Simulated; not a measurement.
An input:

```yaml
crystal:
  lattice:
    - [0.0, 2.414868056, 2.414868056]
    - [2.414868056, 0.0, 2.414868056]
    - [2.414868056, 2.414868056, 0.0]
  atoms:
    - { symbol: Mn, position: [0.125, 0.125, 0.125] }
    - { symbol: Mn, position: [0.875, 0.875, 0.875] }
hamiltonian:
  xc: lda
  pseudopotentials:
    kind: paw
    paw:
      Mn: "pseudopotentials/Mn.paw"
basis:
  ecutwfc: 420
  fft_grid_basis: typed
kpoints:
  mp_grid: { grid: [13, 13, 13], shift: [0, 0, 0] }
magnetization:
  spin_polarized: false
scf:
  occupations: { method: fermi_dirac, width: 0.1 }
  lower_state_search: "off"
output:
  stress: true
```

Terminal output

```
Warning: the record states the generating functional pbe (its physics header spells it `PBE`), which answers neither for hamiltonian.xc's functional nor for the lda family's — results may be inconsistent (PPs are generated against a specific XC)
Engine: dft, x86_64-unknown-linux-gnu
Pseudopotentials: kind: paw
Pseudopotential: Mn, paw, valence charge 15, recommended cutoff 420 eV (normal) 
Functional definition: SPW92
  exchange = slater_x
  correlation = pw_c
Crystal: 2 atoms, lattice volume = 28.165 Å³
Basis set: ecut = 420 eV, 537 PW (Γ)
Bands: 19, of which v1, the nominal top of the filled ones, is band 15 counted from 1 (14 counted from 0)
Symmetry: 48 space group operations
Space group: Fd-3m (ITA 227), of the structure as read, at distance tolerance 3.0e-5 Å
k-points: 84 of 2197
Non-local potential: Mn, projectors of the file, l = 0: 3, l = 1: 2, l = 2: 3, l = 3: 1
PAW form: soft (Blöchl's): semilocal exchange-correlation on the pseudo side does not see the compensation charge
PAW frozen core: Mn, regenerated for the run's functional, and the local potential with it (the file was generated under x = pbe(κ = 0.804, μ = 0.2195149727645171), c = pbe(β = 0.06672455060314922))
PAW one-centre angular grid: Mn, 590 points (default); XC on 64 Gauss nodes
Initial density: superposition of atomic densities (neutral atoms: chi_scale 0, normalization atom), corrected by the library's trained network
Initial wavefunctions: pseudopotential atomic-orbital guess
Functional: x = slater, c = lda
SCF iter   1: F=—  HF=-7679.748207 eV  |F-HF|=—  |Δ(HF+E_count)|=         —  Δρ=9.26e-3  dr2=1.08e-2  ethr=1.77e-3  ⟨swp⟩=3.1  Hψ=5963  notcnv=0
SCF iter   2: F=—  HF=-7679.745813 eV  |F-HF|=—  |Δ(HF+E_count)|=   2.39e-3  Δρ=5.17e-3  dr2=5.30e-3  ethr=3.58e-5  ⟨swp⟩=2.5  Hψ=3798  notcnv=0
SCF iter   3: F=—  HF=-7679.744403 eV  |F-HF|=—  |Δ(HF+E_count)|=   1.41e-3  Δρ=1.77e-3  dr2=3.85e-4  ethr=1.77e-5  ⟨swp⟩=2.0  Hψ=2114  notcnv=0
SCF iter   4: F=—  HF=-7679.744277 eV  |F-HF|=—  |Δ(HF+E_count)|=   1.25e-4  Δρ=2.85e-4  dr2=1.68e-5  ethr=1.28e-6  ⟨swp⟩=3.0  Hψ=2959  notcnv=0
SCF iter   5: F=—  HF=-7679.744278 eV  |F-HF|=—  |Δ(HF+E_count)|=   4.67e-7  Δρ=6.80e-5  dr2=1.51e-6  ethr=5.60e-8  ⟨swp⟩=1.0  Hψ=1596  notcnv=0
SCF iter   6: F=—  HF=-7679.744277 eV  |F-HF|=—  |Δ(HF+E_count)|=   2.16e-7  Δρ=3.09e-5  dr2=1.91e-7  ethr=5.04e-9  ⟨swp⟩=2.6  Hψ=2850  notcnv=0
SCF iter   7: F=-7679.744277 eV  HF=-7679.744277 eV  |F-HF|=2.63e-9  |Δ(HF+E_count)|=   3.95e-9  Δρ=3.61e-6  dr2=2.04e-9  ethr=3.33e-10  ⟨swp⟩=4.0  Hψ=5786  notcnv=0
SCF 1 converged in 7 iterations: F = -7679.744277 eV  dr2 = 2.04e-9
SCF converged after 7 iterations
Free energy (F): -7679.744277 eV
Harris-Foulkes:  -7679.744277 eV  (|F-HF|=2.63e-9)
Internal energy: -7679.678382 eV  (E = F + TS)
E sigma→0 (E₀):  -7679.711330 eV
Entropy (-TS):   -0.065895 eV (-32.948 meV/atom)
Fermi energy:    13.977956 eV
--- Per-component energies (eV) ---
  E_band       = -485.399618
  E_kinetic    = 623.049718
  E_local      = -4229.040244  (includes V_loc(G=0)·N_el)
  E_nonlocal   = 491.436931
  E_hartree    = 1760.972247
  E_xc         = -228.379400
  E_vxc        = -293.945833  (∫ρ·V_xc dr)
  E_paw        = -2484.872774  (= ΣΔE_a)
  E_vpaw       = -598.845608  (= ΣTr[D̂ρ^β])
  E_aug_tail   = -0.000021  (compensation charges beyond the density's cutoff)
  E_ewald      = -3613.612746
  E_core_change = 0.767906  (= ΣΔE_core)
  E_smearing   = -0.065895  (= −TS)
  E_closure    = 0.000000  (closes the sum)
  Σ components = -7679.744277   (vs F -7679.744277, Δ=0.00e0)
--- Stress (GPa, compression-positive) ---
       -0.024101       0.000000      -0.000000
       -0.000000      -0.024101      -0.000000
        0.000000       0.000000      -0.024101
  P = ⅓ Tr σ = -0.0241 GPa (-0.241 kbar)
```

Cost: the run behind this (2 atoms in its input) took 1.1 s on 2 threads (processor not recorded). The program was a development build.
